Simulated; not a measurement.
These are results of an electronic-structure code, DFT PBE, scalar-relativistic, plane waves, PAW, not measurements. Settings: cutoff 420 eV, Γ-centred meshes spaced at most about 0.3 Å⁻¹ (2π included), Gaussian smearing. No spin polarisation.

Temperature and zero-point effects are left out.

Question: Order these relaxed structures of Sn3SeS2 by energy, lowest first, with the energy over the lowest of them.
A.

```cif
data_structure
_symmetry_space_group_name_H-M 'P2_1'
_symmetry_Int_Tables_number 4
_cell_length_a 6.2570
_cell_length_b 4.3896
_cell_length_c 11.8852
_cell_angle_alpha 90.000
_cell_angle_beta 100.659
_cell_angle_gamma 90.000
_cell_volume 320.80
loop_
_atom_site_label
_atom_site_type_symbol
_atom_site_symmetry_multiplicity
_atom_site_Wyckoff_symbol
_atom_site_fract_x
_atom_site_fract_y
_atom_site_fract_z
_atom_site_occupancy
Sn1 Sn 2 a 0.45455 0.19100 0.70931 1
Sn2 Sn 2 a 0.13218 0.21173 0.38145 1
Sn3 Sn 2 a 0.78466 0.21366 0.03554 1
Se1 Se 2 a 0.06968 0.28994 0.78536 1
S1 S 2 a 0.75897 0.29682 0.44748 1
S2 S 2 a 0.42504 0.29710 0.11584 1
```

B.

```cif
data_structure
_symmetry_space_group_name_H-M 'P-3m1'
_symmetry_Int_Tables_number 164
_cell_length_a 4.1869
_cell_length_b 4.1869
_cell_length_c 10.2482
_cell_angle_alpha 90.000
_cell_angle_beta 90.000
_cell_angle_gamma 120.000
_cell_volume 155.58
loop_
_atom_site_label
_atom_site_type_symbol
_atom_site_symmetry_multiplicity
_atom_site_Wyckoff_symbol
_atom_site_fract_x
_atom_site_fract_y
_atom_site_fract_z
_atom_site_occupancy
Sn1 Sn 2 d 0.66667 0.33333 0.82429 1
Sn2 Sn 1 b 0.00000 0.00000 0.50000 1
Se1 Se 1 a 0.00000 0.00000 0.00000 1
S1 S 2 d 0.33333 0.66667 0.66222 1
```

Answer: A (0 meV/atom), B (25 meV/atom). Forms: A P2_1; B P-3m1. Counting S or Se atoms around Sn (for each partner element, those within 1.25 times its shortest distance or 1.15 times the sum of covalent radii, where it is the nearest in units of that sum or under 1.3; a plus sign parts groups by distance over the sum of covalent radii; the shortest distance is added where it exceeds 1.18 times the sum of covalent radii; a slash parts the counts of unlike sites): A has Sn 3+2; B has Sn 6/6 from 2.9 Å. Origin: A, invented, then shaken at random and relaxed again; B, invented. Shaken at random and relaxed again, B came back.

No dispersion correction is applied, so the spacing and binding between layers, chains or molecules are poorly described (P2_1), and this can change margins and order among such cells. Cells without such a test can be saddle points. Some candidate types were left out of the draw beforehand, so a known form may be missing.
